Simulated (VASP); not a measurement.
Runs of VASP 6.6.1 on C3ClH3. The cell holds a molecule in a box, 7 atoms: a = 14.544 Å, b = 15.044 Å, c = 15.544 Å, α = 90.00°, β = 90.00°, γ = 90.00°. 

```csv
level,potentials or basis,gap on the mesh (eV),largest force (eV/Å)
RPBE,"VASP PAW PBE potentials, release 64 (C, Cl, H)",5.24,0.39
PBEsol,"VASP PAW PBE potentials, release 64 (C, Cl, H)",5.20,0.33
RPBE+D3(BJ),"VASP PAW PBE potentials, release 64 (C, Cl, H)",5.24,(a)
rev-vdW-DF2,"VASP PAW PBE potentials, release 64 (C, Cl, H)",5.20,0.17
LDA,"VASP PAW LDA potentials, release 64 (C, Cl, H)",(b),0.73
```

Alike in all rows: task single point; no spin polarisation; cell as given; k mesh 1 × 1 × 1; cutoff (eV) 400; smearing gaussian 0.01 eV.

Question: Estimate the missing entries.

Answer: (a) 0.29; (b) 5.14.

Caveats: the standard files for N, O and F lose accuracy on very short bonds; the PAW data sets were made with another functional, which shifts forces and pressure a little (some runs).

Runs at the PBE level aren't shown here.

Run times: 5 timed runs behind this (inputs of 7 atoms) needed 34 s to 11 min of wall time each (median 50 s), on 4 MPI ranks of Intel Xeon 6975P-C (Granite Rapids). The hosts were shared, so the times are rough.
